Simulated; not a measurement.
Theory: DFT PBE, scalar-relativistic, plane waves, PAW, and for the lanthanide a 4f-in-core norm-conserving potential. All cells share a 660 eV cutoff and Γ-centred k meshes spaced at most about 0.3 Å⁻¹ (about 0.25 or finer for metals, 2π included). No spin polarisation.

All energies are static (0 K, no zero-point motion).

**Question.** Order these relaxed structures of Na4PrF by energy, lowest first, with the energy over the lowest of them.
1. Space group P-6m2 (No. 187), hexagonal, a = 7.856 Å, c = 3.285 Å. Around Na on a site of symmetry -6m2 lie 8 Na at 3.26–3.29 Å; around Na on a site of symmetry mm2 lie 2 F at 2.38 Å, 2 Na at 2.98 Å and 4 Na at 3.26–3.29 Å; around Pr lie 2 Pr at 3.29 Å; F is surrounded by 6 Na at 2.38 Å.
2. Space group P4/mmm (No. 123), tetragonal, a = 7.330 Å, c = 3.412 Å. Around Na lie 1 F at 2.19 Å, 3 Na at 2.95–3.10 Å and 2 Na at 3.41 Å; Pr has 2 Pr at 3.41 Å; around F lie 4 Na at 2.19 Å.

**Answer.** 2 (0 meV/atom), 1 (15 meV/atom). Counting Na or Pr atoms around F (for each partner element, those within 1.25 times its shortest distance or 1.15 times the sum of covalent radii, where it is the nearest in units of that sum or under 1.3): cell 2 has F 4; cell 1 has F 6. Both come from invented guesses. The lowest form computed isn't among them: it has space group R-3m (No. 166), 28.4 Å³/atom and lies 172 meV/atom below the best shown.

For metals, differences of a few meV/atom aren't resolved. Cells relaxed within their symmetry can be saddle points. Some structure types and database cells were kept out of the candidates from the start, so a known form may be missing.

The lanthanide is trivalent by construction, without f bands, f moments or other valences.
